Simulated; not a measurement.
Computed with DFT PBE, scalar-relativistic, plane waves, PAW. All cells share a 420 eV cutoff and Γ-centred k meshes spaced at most about 0.3 Å⁻¹ (about 0.25 or finer for metals, 2π included). No spin polarisation.

All energies are static (0 K, no zero-point motion).

Task: Order these relaxed structures of ScAl2P3 by energy, lowest first, with the energy over the lowest of them.
A.

```cif
data_structure
_symmetry_space_group_name_H-M 'P4mm'
_symmetry_Int_Tables_number 99
_cell_length_a 3.6632
_cell_length_b 3.6632
_cell_length_c 8.4052
_cell_angle_alpha 90.000
_cell_angle_beta 90.000
_cell_angle_gamma 90.000
_cell_volume 112.79
loop_
_atom_site_label
_atom_site_type_symbol
_atom_site_symmetry_multiplicity
_atom_site_Wyckoff_symbol
_atom_site_fract_x
_atom_site_fract_y
_atom_site_fract_z
_atom_site_occupancy
Sc1 Sc 1 a 0.00000 0.00000 0.85354 1
Al1 Al 1 a 0.00000 0.00000 0.27513 1
Al2 Al 1 b 0.50000 0.50000 0.62118 1
P1 P 1 a 0.00000 0.00000 0.54667 1
P2 P 2 c 0.00000 0.50000 0.08297 1
```

B.

```cif
data_structure
_symmetry_space_group_name_H-M 'P4/mmm'
_symmetry_Int_Tables_number 123
_cell_length_a 3.4441
_cell_length_b 3.4441
_cell_length_c 8.4312
_cell_angle_alpha 90.000
_cell_angle_beta 90.000
_cell_angle_gamma 90.000
_cell_volume 100.01
loop_
_atom_site_label
_atom_site_type_symbol
_atom_site_symmetry_multiplicity
_atom_site_Wyckoff_symbol
_atom_site_fract_x
_atom_site_fract_y
_atom_site_fract_z
_atom_site_occupancy
Sc1 Sc 1 b 0.00000 0.00000 0.50000 1
Al1 Al 2 g 0.00000 0.00000 0.15812 1
P1 P 2 h 0.50000 0.50000 0.36417 1
P2 P 1 c 0.50000 0.50000 0.00000 1
```

Result: B (0 meV/atom), A (115 meV/atom). Forms: B P4/mmm; A P4mm. Counting P atoms around Al and Sc (those within 1.25 times the shortest such distance or 1.15 times the sum of covalent radii, 1.27 where that leaves under three; the shortest distance is added where it exceeds 1.18 times the sum of covalent radii; a slash parts the counts of unlike sites): B has Sc 8, Al 8 from 2.8 Å; A has Sc 5, Al 4/5. B holds P–P pairs (shortest 2.29 Å); in A the shortest P–P distance is 2.59 Å, near bonding range too. Both come from invented guesses. The lowest form computed isn't among them: it has space group P-4m2 (No. 115), 16.9 Å³/atom and lies 127 meV/atom below the best shown.

Cells relaxed within their symmetry can be saddle points. Some structure types and database cells were kept out of the candidates from the start, so a known form may be missing.
